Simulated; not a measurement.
Level of theory: DFT PBE, scalar-relativistic, plane waves, PAW. The screen uses 420 eV, coarse Γ-centred meshes (up to 0.6 Å⁻¹ on the start cell), Gaussian smearing of 0.15 eV, tolerances of 0.08 eV/Å and 0.8 GPa and 16 steps at most, with the symmetry of each start kept. No spin polarisation. Energies are free energies per atom, good to about 0.1 eV/atom between metallic cells, end volumes are rough, and groups of ends are read at 0.1 Å.

These relaxed cells of Mg₂ZnTeS₂ both derive from the rock-salt structure, more or less distorted, and differ in how Mg and Zn are arranged and how Te and S are arranged on its sites.

Cell 1.

```cif
data_structure
_symmetry_space_group_name_H-M 'I4/mmm'
_symmetry_Int_Tables_number 139
_cell_length_a 3.8292
_cell_length_b 3.8292
_cell_length_c 16.8051
_cell_angle_alpha 90.000
_cell_angle_beta 90.000
_cell_angle_gamma 90.000
_cell_volume 246.41
loop_
_atom_site_label
_atom_site_type_symbol
_atom_site_symmetry_multiplicity
_atom_site_Wyckoff_symbol
_atom_site_fract_x
_atom_site_fract_y
_atom_site_fract_z
_atom_site_occupancy
Mg1 Mg 4 e 0.50000 0.50000 0.32081 1
Zn1 Zn 2 b 0.50000 0.50000 0.00000 1
Te1 Te 2 a 0.00000 0.00000 0.00000 1
S1 S 4 e 0.50000 0.50000 0.17042 1
```

Cell 2.

```cif
data_structure
_symmetry_space_group_name_H-M 'P-3m1'
_symmetry_Int_Tables_number 164
_cell_length_a 3.9053
_cell_length_b 3.9053
_cell_length_c 9.3077
_cell_angle_alpha 90.000
_cell_angle_beta 90.000
_cell_angle_gamma 120.000
_cell_volume 122.94
loop_
_atom_site_label
_atom_site_type_symbol
_atom_site_symmetry_multiplicity
_atom_site_Wyckoff_symbol
_atom_site_fract_x
_atom_site_fract_y
_atom_site_fract_z
_atom_site_occupancy
Mg1 Mg 2 d 0.33333 0.66667 0.19610 1
Zn1 Zn 1 b 0.00000 0.00000 0.50000 1
Te1 Te 1 a 0.00000 0.00000 0.00000 1
S1 S 2 d 0.33333 0.66667 0.64972 1
```

Question: Which of the two orders is favoured, and by what margin per atom?

Answer: Cell 1 (I4/mmm) is lower; cell 2 (P-3m1) lies about 0.16 eV/atom higher. Cell 1, 20.5 Å³/atom: Mg is surrounded by 1 S at 2.53 Å, 4 S at 2.71 Å and 1 Te at 3.01 Å; Zn is surrounded by 4 Te at 2.71 Å and 2 S at 2.86 Å; around Te lie 4 Zn at 2.71 Å and 2 Mg at 3.01 Å; S has 1 Mg at 2.53 Å, 4 Mg at 2.71 Å and 1 Zn at 2.86 Å. Cell 2, 20.5 Å³/atom: Mg has 3 S at 2.67 Å and 3 Te at 2.90 Å; around Zn lie 6 S at 2.65 Å; Te has 6 Mg at 2.90 Å; S is surrounded by 3 Zn at 2.65 Å and 3 Mg at 2.67 Å. Another cell of the search lies lower still, by about 0.15 eV/atom.

Spin–orbit coupling, which can matter for Te, is left out. Cells relaxed within their symmetry can be saddle points. Other orderings may lie lower. Some candidate types were left out of the draw beforehand, so a known form may be missing.

Timing: of two of the runs behind this (PBE cell relaxation; inputs of 6 atoms), the shorter needed 15 s of wall time and the longer 23 s, on one thread of Intel Xeon 6975P-C (Granite Rapids). Launch command: `dft run input.yaml --threads 1 --pin off --max-ram 2560MiB --backend cpu --events-out ev --progress --plain --runs-dir out`. The hosts were shared, and the program was a development build.
